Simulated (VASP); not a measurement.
# Si4HO8 (a cell with a defect) in VASP: further runs, part 2 of 2

VASP 6.6.1. The steps go on from the part before.

## Step 3: Single point, r2SCAN

INCAR reads:

```
ALGO     = Normal         # electronic algorithm
EDIFF    = 1E-6           # SCF threshold, eV
ENCUT    = 450            # plane-wave cutoff, eV
ISIF     = 2              # what is computed and relaxed
ISMEAR   = 0              # smearing method
LASPH    = True           # aspherical terms in the spheres
LCHARG   = False          # write CHGCAR
LMIXTAU  = True         
LREAL    = False          # projectors in reciprocal space
LWAVE    = False          # write WAVECAR
METAGGA  = R2SCAN         # meta-GGA
NELM     = 60             # most SCF steps
PREC     = Accurate       # precision mode
SIGMA    = 0.02           # smearing width, eV
```

KPOINTS reads:

```
k-points
0
Gamma
  2 2 2
```

POSCAR reads:

```
Si4HO8
1.0
    7.4000000000      0.0000000000      0.0000000000
    0.0000000000      7.4000000000      0.0000000000
    0.0000000000      0.0000000000      7.4000000000
Si O H
8 16 2
Direct
    0.0000000000      0.0000000000      0.0000000000
    0.0000000000      0.5000000000      0.5000000000
    0.5000000000      0.5000000000      0.0000000000
    0.5000000000      0.0000000000      0.5000000000
    0.7500000000      0.2500000000      0.7500000000
    0.2500000000      0.2500000000      0.2500000000
    0.2500000000      0.7500000000      0.7500000000
    0.7500000000      0.7500000000      0.2500000000
    0.1250000000      0.1250000000      0.1250000000
    0.8750000000      0.3750000000      0.6250000000
    0.3750000000      0.6250000000      0.8750000000
    0.6250000000      0.8750000000      0.3750000000
    0.3750000000      0.8750000000      0.6250000000
    0.8750000000      0.6250000000      0.3750000000
    0.6250000000      0.3750000000      0.8750000000
    0.1250000000      0.6250000000      0.6250000000
    0.8750000000      0.8750000000      0.1250000000
    0.3750000000      0.1250000000      0.3750000000
    0.3750000000      0.3750000000      0.1250000000
    0.8750000000      0.1250000000      0.8750000000
    0.6250000000      0.1250000000      0.6250000000
    0.1250000000      0.8750000000      0.8750000000
    0.1250000000      0.3750000000      0.3750000000
    0.6250000000      0.6250000000      0.1250000000
    0.4364864900      0.5000000000      0.5000000000
    0.5635135100      0.5000000000      0.5000000000
```

Potentials or basis: VASP PAW PBE potentials, release 64 (Si, O, H).

Run with:

```bash
$ cat potpaw_PBE.64/Si/POTCAR potpaw_PBE.64/O/POTCAR potpaw_PBE.64/H/POTCAR > POTCAR
$ mpirun -np 1 vasp_std > vasp.out
```

OUTCAR:

```text
EDIFF = 1E-6
   ENCUT = 450
   ISIF = 2
   ISMEAR = 0
   LASPH = True
   LREAL = False
   METAGGA = R2SCAN
   NELM = 60
   PREC = Accurate

 ion  position               nearest neighbor table
   1  0.000  0.000  0.000-   9 1.60  17 1.60  20 1.60  22 1.60
   2  0.000  0.500  0.500-  10 1.60  14 1.60  16 1.60  23 1.60
   3  0.500  0.500  0.000-  11 1.60  15 1.60  19 1.60  24 1.60
   4  0.500  0.000  0.500-  12 1.60  13 1.60  18 1.60  21 1.60
   5  0.750  0.250  0.750-  10 1.60  15 1.60  20 1.60  21 1.60
   6  0.250  0.250  0.250-   9 1.60  18 1.60  19 1.60  23 1.60
   7  0.250  0.750  0.750-  11 1.60  13 1.60  16 1.60  22 1.60
   8  0.750  0.750  0.250-  12 1.60  14 1.60  17 1.60  24 1.60
   9  0.125  0.125  0.125-   1 1.60   6 1.60
  10  0.875  0.375  0.625-   2 1.60   5 1.60
  11  0.375  0.625  0.875-   3 1.60   7 1.60
  12  0.625  0.875  0.375-   4 1.60   8 1.60
  13  0.375  0.875  0.625-   4 1.60   7 1.60
  14  0.875  0.625  0.375-   2 1.60   8 1.60
[... 8 lines left out ...]
  23  0.125  0.375  0.375-   2 1.60   6 1.60
  24  0.625  0.625  0.125-   3 1.60   8 1.60
  25  0.436  0.500  0.500-
  26  0.564  0.500  0.500-

  LATTYP: Found a simple cubic cell.
[... 220 lines left out ...]
 k-point     1 :       0.0000    0.0000    0.0000
  band No.  band energies     occupation
      1     -21.6417      2.00000
      2     -20.8238      2.00000
      3     -20.7820      2.00000
      4     -20.7810      2.00000
      5     -20.7810      2.00000
      6     -20.7666      2.00000
[... 469 lines left out ...]
     76       8.0950      0.00000
     77       8.5929      0.00000
 [bands above 77 left out]

------------------------ aborting loop because EDIFF is reached ----------------------------------------

  FORCE on cell =-STRESS in cart. coord.  units (eV):
  Direction    XX          YY          ZZ          XY          YZ          ZX
  --------------------------------------------------------------------------------------
  -------------------------------------------------------------------------------------
  Total       -4.7320694     -0.8227335     -0.8227335      0.0000000      0.0000000      0.0000000
  in kB      -18.7096872     -3.2529293     -3.2529293      0.0000000      0.0000000      0.0000000
  external PRESSURE =      -8.4051819 kB  Pullay stress =       0.0000000 kB

 VOLUME and BASIS-vectors are now :
 -----------------------------------------------------------------------------
  energy-cutoff  :      450.00
  volume of cell :      405.22
      direct lattice vectors                 reciprocal lattice vectors
     7.400000000  0.000000000  0.000000000     0.135135135  0.000000000  0.000000000
     0.000000000  7.400000000  0.000000000     0.000000000  0.135135135  0.000000000
     0.000000000  0.000000000  7.400000000     0.000000000  0.000000000  0.135135135

 POSITION                                       TOTAL-FORCE (eV/Angst)
 -----------------------------------------------------------------------------------
      0.00000      0.00000      0.00000         0.000000     -0.000000     -0.000000
      0.00000      3.70000      3.70000         0.000000     -0.000000     -0.000000
      3.70000      3.70000      0.00000         0.000000     -0.000000     -0.000000
      3.70000      0.00000      3.70000         0.000000     -0.000000     -0.000000
      5.55000      1.85000      5.55000        -0.118190     -0.057778      0.057778
      1.85000      1.85000      1.85000         0.118190     -0.057778     -0.057778
[... 18 lines left out ...]
      3.23000      3.70000      3.70000         4.026676     -0.000000      0.000000
      4.17000      3.70000      3.70000        -4.026676     -0.000000      0.000000
 -----------------------------------------------------------------------------------
    total drift:                               -0.000000      0.000000     -0.000000

  FREE ENERGIE OF THE ION-ELECTRON SYSTEM (eV)
  ---------------------------------------------------
  free  energy   TOTEN  =      -244.5166030229 eV

  energy  without entropy=     -244.5166030229  energy(sigma->0) =     -244.51660302
```

stdout:

```text
POSCAR found type information on POSCAR SiO H
 POSCAR found :  3 types and      26 ions
 scaLAPACK will be used
 -----------------------------------------------------------------------------
|                                                                             |
|                                                                             |
|     You have a (more or less) 'large supercell' and for larger cells it     |
|     might be more efficient to use real-space projection operators.         |
|     Therefore, try LREAL= Auto in the INCAR file.                           |
|     Mind: For very accurate calculation, you might also keep the            |
|     reciprocal projection scheme (i.e. LREAL=.FALSE.).                      |
|                                                                             |
 -----------------------------------------------------------------------------

 -----------------------------------------------------------------------------
|                                                                             |
|                                                                             |
|     You enforced a specific xc type in the INCAR file but a different       |
|     I HOPE YOU KNOW WHAT YOU ARE DOING!                                     |
|                                                                             |
 -----------------------------------------------------------------------------

 LDA part: xc-table for (None), standard interpolation
 POSCAR, INCAR and KPOINTS ok, starting setup
 FFT: planning ... GRIDC
 FFT: planning ... GRID_SOFT
 FFT: planning ... GRID
 WAVECAR not read
 entering main loop
```

Run time: 9.5 min. Hardware: 1 thread of Intel Xeon 6975P-C (Granite Rapids), shared host; peak memory 0.47 GiB.

Results:

```yaml
Free_energy: -244.5166 eV
Largest_force: 4.027 eV/Å
Band_gap_on_the_k_mesh: 6.30 eV, indirect (least direct gap 6.32 eV)
```

Forces in eV/Å, atoms in the order of the input:
```
Si   0.000  0.000  0.000
Si   0.000  0.000  0.000
Si   0.000  0.000  0.000
Si   0.000  0.000  0.000
Si  -0.118 -0.058  0.058
Si   0.118 -0.058 -0.058
Si   0.118  0.058  0.058
Si  -0.118  0.058 -0.058
O   -0.012  0.008  0.008
O    0.038  0.040 -0.040
O   -0.042  0.018  0.032
O    0.042  0.032 -0.018
O   -0.042  0.032  0.018
O    0.038 -0.040  0.040
O    0.042 -0.018  0.032
O   -0.038 -0.040 -0.040
O    0.012 -0.008  0.008
O   -0.042 -0.032 -0.018
O   -0.042 -0.018 -0.032
O    0.012  0.008 -0.008
O    0.042 -0.032  0.018
O   -0.012 -0.008 -0.008
O   -0.038  0.040  0.040
O    0.042  0.018 -0.032
H    4.027  0.000  0.000
H   -4.027  0.000  0.000
```

Levels at points of the mesh, in eV from the valence-band top:
```tsv
k point	band 61	band 62	band 63	band 64	band 65	band 66	band 67	band 68	band 69	band 70
(0.00, 0.00, 0.00)	-0.69	-0.69	-0.03	-0.03	-0.03	6.30	7.75	8.79	8.79	8.91
(0.50, 0.00, 0.00)	-0.47	-0.43	-0.43	-0.37	-0.37	6.71	7.44	8.32	9.13	9.13
(0.00, 0.50, 0.00)	-0.49	-0.41	-0.41	-0.38	-0.38	7.00	7.43	7.88	9.12	9.24
(0.50, 0.50, 0.00)	-0.75	-0.28	-0.28	-0.26	-0.26	7.18	7.80	7.87	8.47	8.78
(0.00, 0.50, 0.50)	-0.75	-0.30	-0.30	-0.25	-0.24	7.79	7.79	7.86	7.98	8.46
(0.50, 0.50, 0.50)	-1.02	-0.04	-0.04	-0.02	0.00	7.36	8.32	8.32	8.49	8.55
```

Caveat: the k mesh is coarse (spacing up to 0.42 Å⁻¹), so the values aren't converged; the cutoff is under 1.25 times the usual one of these potentials, so pressure, stress and relaxed cells hold a basis-set (Pulay) error; the PAW data sets were made with another functional, which shifts forces and pressure a little. r2SCAN opens gaps a little over a GGA but as a rule still falls short of measured ones.
